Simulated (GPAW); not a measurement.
A run of GPAW 26.7.0 is set up as follows.

run.py

```python
import numpy as np
from ase.io import read
from gpaw import PW
from gpaw.dft import DFT
from gpaw.hubbard import aoom

atoms = read('POSCAR')
atoms.set_initial_magnetic_moments([5.0, -5.0, 0.0, 0.0])

dft = DFT(atoms,
          mode=PW(600),
          xc='PBE',
          kpts={'size': (3, 6, 6), 'gamma': True},
          occupations={'name': 'methfessel-paxton', 'order': 0, 'width': 0.05},
          setups={'Dy': ':f,4.0'},
          nbands=52,
          convergence={'density': 0.0001, 'energy': 1e-05},
          maxiter=120,
          txt='gpaw.txt')
print(f'Energy: {dft.calculate_energy():.6f} eV')
print('Forces (eV/A):')
print(dft.calculate_forces().round(4))
print('Stress (eV/A^3):', dft.calculate_stress().round(6))
print('Moments:', dft.magmoms()[1][:, 2].round(3))
dft.write_converged()
dft.write_gpw_file('gs.gpw')
for a, l in {0: 3, 1: 3}.items():
    setup = dft.setups[a]
    for s, D_ii in enumerate(dft.density.D_asii[a]):
        n_mm = aoom(D_ii, l, setup.l_j, setup.n_j, setup.N0_q)[0]
        print(f'atom {a} spin {s} trace {n_mm.trace():.4f} eigenvalues', *np.linalg.eigvalsh(n_mm).round(3))
        np.savetxt(f'occupation-{a}-{s}.dat', n_mm, fmt='%8.4f')
```

Contents of POSCAR:

```
DyN
1.0
    5.9247935200      0.0000000000      0.0000000000
    0.0000000000      2.9623967600      0.0000000000
    0.0000000000      0.0000000000      2.9623967600
Dy N
2 2
Direct
    0.0000000000      0.0000000000      0.0000000000
    0.5000000000      0.0000000000      0.0000000000
    0.2500000000      0.5000000000      0.5000000000
    0.7500000000      0.5000000000      0.5000000000
```

Potentials or basis: GPAW PAW data sets (gpaw-data 1.2.1), pw.

Run with:

```sh
$ OMP_NUM_THREADS=1 python run.py
```

(1) Estimate the site moments.

(2) Estimate the net moment.

(3) What does it give for the pressure?

(4) What does it give for the band gap on the k mesh?

## Answers

(1) Dy +4.90, -4.90; N +0.00 μB.

(2) 0.00 μB per cell.

(3) 1.3 GPa.

(4) none (metal or under the smearing width).

Caveat: the cutoff is short for stress and forces, so pressures can be off by a GPa or more; one-centre terms of the f shell are cut off; the magnetic or orbital state may not be the lowest; spin-orbit coupling is left out, which moves the levels of the heavy elements.

Run time: the GPAW run behind this (4 atoms in its input) took 6.6 min on one thread of Intel Xeon at 2.5 GHz (Skylake/Cascade Lake). The host was shared with other jobs, which can slow a run.
